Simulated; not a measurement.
**From a trial cell to the properties of PdSb (rocksalt structure)**

Level of theory: DFT, PBE, scalar-relativistic, no spin polarisation; plane waves to 420 eV with PAW datasets, Γ-centred 12×12×12 mesh, 0.05 eV Gaussian smearing. The datasets are the program's generated set soft_2.

The start was a prototype's sites filled with these elements. The Crystallography Open Database lists the compound in space group P63/mmc, so this is a trial structure.

The start:

```
Pd Sb
1.0
     0.00000    2.71184    2.71184
     2.71184    0.00000    2.71184
     2.71184    2.71184    0.00000
Pd Sb
1 1
Direct
  0.50000 0.50000 0.50000
  0.00000 0.00000 0.00000
```

The first steps of the search for zero pressure:

| run | level | k-mesh | kind | V (Å³/atom) | P (GPa) | gap on the mesh (eV) |
| --- | --- | --- | --- | --- | --- | --- |
| 1 | PBE | 12×12×12 | fixed cell | 19.94 | 8.3 | metal |
| 2 | PBE | 12×12×12 | fixed cell | 21.05 | 1.8 | metal |

(1) At which volume does PBE reach zero pressure?

Answer:

(1) 21.41 Å³/atom, about 7.3 % over the start.

The steps that followed:

| run | level | k-mesh | kind | V (Å³/atom) | P (GPa) | E − E(final) (meV/atom) | gap on the mesh (eV) |
| --- | --- | --- | --- | --- | --- | --- | --- |
| 3 | PBE | 12×12×12 | fixed cell | 21.41 | 0.0 | 0.0 | metal |

The cell is relaxed to zero pressure at this level.

The final structure (symmetry read at 0.01 Å). Symmetry: Fm-3m, No. 225, cubic system. Conventional cell: a = 5.553 Å, b = 5.553 Å, c = 5.553 Å, α = 90.00°, β = 90.00°, γ = 90.00°. Around Pd (site symmetry m-3m) lie 6 Sb at 2.78 Å. Sb (site symmetry m-3m) has 6 Pd at 2.78 Å as nearest neighbours. (Shells end 15 % past the nearest neighbour.)

At the final geometry the gap, band path included, is zero (metallic). The equation of state gives B0 = 97 GPa and B0′ = 4.8. Against the elements' standard states, run alike and uncorrected, the formation energy is -0.23 eV/atom. 

**Reading the result.**

The calculation's cell holds 33 valence electrons, an odd number. Without magnetic order each band takes two, so one stays part-filled and the crystal must be a metal. (Only strong correlation, outside this picture, could make a Mott insulator of it.)

No spin–orbit coupling, a notable omission for heavy elements. Spin polarisation wasn't tried.

Timing: 11 of the runs behind this (PBE single point; inputs of 2 atoms) needed 1.4 to 11 s of wall time each (median 1.5 s), on 2 threads of Arm Neoverse V2. Launch command: `dft run input.yaml --threads 2 --pin off --max-ram 2662MiB --backend cpu --events-out ev --progress --plain --runs-dir out`. The hosts were shared with other jobs. The program was a development build.
